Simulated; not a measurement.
Computed with an electronic-structure code, DFT PBE, scalar-relativistic, plane waves, PAW. Settings: cutoff 420 eV, Γ-centred meshes spaced at most about 0.3 Å⁻¹, and about 0.25 Å⁻¹ or finer for metals (2π included), Gaussian smearing. No spin polarisation.

All energies are static (0 K, no zero-point motion).

Compare these two cells of Ta7Ti, each relaxed at this level.

A.

```yaml
crystal:
  lattice:
    - [6.61099, 0.00000, 0.00000]
    - [0.00000, 6.61099, 0.00000]
    - [0.00000, 0.00000, 3.32096]
  atoms:
    - { symbol: Ti, position: [0.00000, 0.00000, 0.00000] }
    - { symbol: Ta, position: [0.74952, 0.25048, 0.50000] }
    - { symbol: Ta, position: [0.50000, 0.50000, 0.00000] }
    - { symbol: Ta, position: [0.25048, 0.25048, 0.50000] }
    - { symbol: Ta, position: [0.00000, 0.50000, 0.00000] }
    - { symbol: Ta, position: [0.50000, 0.00000, 0.00000] }
    - { symbol: Ta, position: [0.25048, 0.74952, 0.50000] }
    - { symbol: Ta, position: [0.74952, 0.74952, 0.50000] }
```

B.

```yaml
crystal:
  lattice:
    - [3.31476, 0.00000, 0.00000]
    - [0.00000, 3.31476, 0.00000]
    - [0.00000, 0.00000, 13.21492]
  atoms:
    - { symbol: Ti, position: [0.00000, 0.00000, 0.00000] }
    - { symbol: Ta, position: [0.50000, 0.50000, 0.87578] }
    - { symbol: Ta, position: [0.00000, 0.00000, 0.75257] }
    - { symbol: Ta, position: [0.50000, 0.50000, 0.62632] }
    - { symbol: Ta, position: [0.00000, 0.00000, 0.50000] }
    - { symbol: Ta, position: [0.50000, 0.50000, 0.12422] }
    - { symbol: Ta, position: [0.00000, 0.00000, 0.24743] }
    - { symbol: Ta, position: [0.50000, 0.50000, 0.37368] }
```

Problem. Which placement of the atoms is lower in energy, and by how much?

Solution. They are level within the accuracy (3 meV/atom apart, with A the lower in these runs). The two share one framework of sites and differ in which element sits where. A has Ti and Ta ordered on bcc sites, space group P4/mmm (No. 123), 18.1 Å³/atom and no gap on its mesh; B has Ti and Ta ordered on bcc sites, space group P4/mmm (No. 123), 18.2 Å³/atom and no gap. Counting all near atoms (those within 1.25 times the shortest distance at each site; a plus sign parts nearer from farther groups), A and B both have Ta 8+6, Ti 8+6. In A, Ti has 8 Ta at 2.87 Å, 4 Ta at 3.31 Å and 2 Ti at 3.32 Å; Ta on a site of symmetry m2m is surrounded by 6 Ta at 2.86–2.87 Å, 2 Ti at 2.87 Å and 6 Ta at 3.30–3.32 Å; around Ta on a site of symmetry 4/mmm lie 8 Ta at 2.86 Å and 6 Ta at 3.31–3.32 Å; 1 more site not described. In B, Ti is surrounded by 8 Ta at 2.86 Å, 2 Ta at 3.27 Å and 4 Ti at 3.31 Å; Ta on a site of symmetry 4mm has 4 Ta at 2.85 Å, 4 Ti at 2.86 Å and 6 Ta at 3.28–3.31 Å; around Ta on a second site of symmetry 4mm lie 8 Ta at 2.85–2.88 Å, 1 Ti at 3.27 Å and 5 Ta at 3.31–3.34 Å; 2 more sites not described. Both come from invented guesses. The lowest form computed isn't among them: it has Ti and Ta ordered on bcc sites, space group P4/nmm (No. 129), 18.2 Å³/atom and lies 7 meV/atom below the best shown.

The k mesh leaves some 4 meV/atom of noise in the energy of each metallic cell. Spin–orbit coupling, which can matter for Ta, is left out.
